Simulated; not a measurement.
Crystal: YCu.

```
Y Cu
1.0
     0.00000    2.87800    2.87800
     2.87800    0.00000    2.87800
     2.87800    2.87800    0.00000
Y Cu
1 1
Direct
  0.50000 0.50000 0.50000
  0.00000 0.00000 0.00000
```

The cell was built by a generator and needn't be a form met in nature.

Base run:

* Program: an electronic-structure code
* Functional: PBEsol
* Potentials or basis: built-in PAW
* Cutoff: 420 eV (not typed: the program's choice for these potentials)
* k mesh: 8 × 8 × 8
* Occupations: fermi-dirac, width 0.05 eV
* Spin: no spin polarisation

Its results: band gap on the k mesh none (metal or under the smearing width); pressure -2.9 GPa.

Q: After a change of settings the same cell gave: band gap on the k mesh none (metal or under the smearing width); pressure 0.0 GPa. Which change was it?
A. functional from PBEsol to PBE
B. functional from PBEsol to LDA
C. functional from PBEsol to BLYP
D. functional from PBEsol to r2SCAN; cutoff from 420 eV (not typed: the program's choice for these potentials) to 500 eV (not typed: the program's choice for these potentials)

A: A.

PBE binds less tightly than PBEsol, so the same cell stands under more pressure.

Caveats: the PAW data sets come from PBE, with cores solved anew for the run's functional, which leaves a small shift of forces and pressure (some runs).

Timing: 8 timed runs behind this (inputs of 2 atoms) took 1.8 to 4.3 s of wall time each (median 2 s), on 2 threads of Arm Neoverse V2. For example: PBEsol band structure, 1.8 s; BLYP band structure, 1.9 s; PBE band structure (2 runs), 1.8 to 2.1 s each; LDA band structure, 2.5 s; r2SCAN band structure, 4.3 s. This isn't a like-for-like benchmark. The hosts were shared with other jobs. The program was a development build.
